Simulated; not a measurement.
This is a band-structure calculation with the program on an ordered 8-atom cell of AlGa3N4 on the zincblende lattice (Amm2); the level of theory is PBE. Cell and atoms come from a relaxation with r2SCAN.

The input:
```yaml
crystal:
  lattice:
    - [3.1586992482, 0.0, 0.0]
    - [0.0, 3.1587463509, 4.463497518]
    - [0.0, -3.1587463509, 4.463497518]
  atoms:
    - { symbol: Al, position: [0.0, 0.0003437229, 0.0003437229] }
    - { symbol: Ga, position: [0.5, 0.0004588545, 0.4996045584] }
    - { symbol: Ga, position: [0.5, 0.4996045584, 0.0004588545] }
    - { symbol: Ga, position: [0.0, 0.4996543418, 0.4996543418] }
    - { symbol: "N", position: [0.5, 0.1197159701, 0.1197159701] }
    - { symbol: "N", position: [0.0, 0.1224425998, 0.6328881141] }
    - { symbol: "N", position: [0.0, 0.6328881141, 0.1224425998] }
    - { symbol: "N", position: [0.5, 0.6248918383, 0.6248918383] }
kpoints:
  mp_grid: { grid: [8, 6, 6] }
  band_path:
    path:
      - [[0.0, 0.0, 0.0], [0.0, 0.5, 0.5], [0.0, 0.6247957935849, 0.3752042064151]]
      - [[0.0, 0.3752042064151, -0.3752042064151], [0.0, 0.0, 0.0], [0.5, 0.0, 0.0], [0.5, 0.3752042064151, -0.3752042064151]]
      - [[0.5, 0.6247957935849, 0.3752042064151], [0.5, 0.5, 0.5], [0.0, 0.5, 0.5]]
      - [[0.0, 0.0, 0.0], [0.0, 0.5, 1.522400201469e-18], [0.5, 0.5, 1.522400201469e-18], [0.5, 0.0, 0.0], [0.5, 0.5, 0.5]]
    npoints: 10
hamiltonian:
  xc: pbe
scf:
  occupations: { method: fermi_dirac, width: 0.02 }
  n_extra_bands: 6
output:
  forces: true
  stress: true
  eigenvalues: true
```

Run as `dft run input.yaml --threads 2 --pin off --max-ram 18432MiB --backend cpu --events-out ev --progress --plain --runs-dir out`. Wall time 14 s on 2 threads of AMD EPYC 7R13 Processor (Zen 3), with other jobs on the host; peak host memory 0.57 GiB.

The output, standing remarks left out:
```
scf.n_extra_bands = 6 over 31 filled bands (N_el = 62.0): the run solves 37 bands
Functional definition: PBE
Crystal: 8 atoms, lattice volume = 89.069 Å³
Basis set: ecut = 420 eV, 1723 PW (Γ)
Symmetry: 4 space group operations
Space group: Amm2 (ITA 38)
k-points: 65 of 288 (time reversal used)
SCF 1 converged in 7 iterations: F = -13427.856101 eV  dr2 = 3.96e-8
Free energy (F): -13427.856101 eV
Fermi energy:    10.280232 eV
--- Forces (eV/Å), atoms counted from 1 ---
  atom   1  Al      0.00000      0.00000      0.00634
  atom   2  Ga      0.00000      0.01026    -0.00035
  atom   3  Ga      0.00000    -0.01026    -0.00035
  atom   4  Ga      0.00000      0.00000    -0.00693
  atom   5  N       0.00000      0.00000    -0.08818
  atom   6  N       0.00000    -0.06457      0.04502
  atom   7  N       0.00000      0.06457      0.04502
  atom   8  N       0.00000      0.00000    -0.00062
--- Stress (GPa, compression-positive) ---
        5.843934       0.000000       0.000000
        0.000000       5.831539       0.000000
        0.000000       0.000000       5.829643
  P = ⅓ Tr σ = 5.8350 GPa (58.350 kbar)
```

Levels along the path, in eV from the valence top (v1 is the last filled band, c1 the first empty one):
```csv
point,distance (1/Å),v1,c1
Γ,0.00,0.00,2.24
·,0.35,-0.42,3.60
Y,0.70,-0.90,4.83
·,0.83,-0.69,4.94
C₀,0.95,-0.48,5.13
Σ₀,0.95,-0.48,5.13
·,1.25,-0.15,4.07
·,1.62,0.00,2.34
Γ,1.70,0.00,2.24
·,2.10,-0.15,3.83
·,2.59,-0.76,6.12
Z,2.69,-0.89,6.12
·,2.99,-1.60,6.11
·,3.36,-1.18,4.11
A₀,3.44,-1.04,3.80
E₀,3.44,-1.04,3.80
·,3.51,-0.94,3.56
·,3.64,-0.84,3.31
T,3.69,-0.81,3.29
·,3.99,-0.92,3.98
·,4.48,-1.22,5.08
Y,4.68,-0.90,4.83
Γ,4.68,0.00,2.24
·,4.80,-0.03,2.49
·,5.11,-0.24,3.85
S,5.29,-0.33,4.42
·,5.49,-0.38,4.75
·,5.99,-1.42,5.46
R,6.29,-1.72,5.23
·,6.41,-1.68,5.30
·,6.71,-1.09,5.94
Z,6.90,-0.89,6.12
·,7.04,-0.88,5.75
·,7.39,-0.83,3.78
T,7.60,-0.81,3.29
```

With PBE the gap is 2.24 eV and direct, at Γ. With the atoms held, the mean pressure is +5.84 GPa (compression positive). The largest force is 0.09 eV/Å.

(Calculated; spin-unpolarised; the phase may be known or hypothetical.)
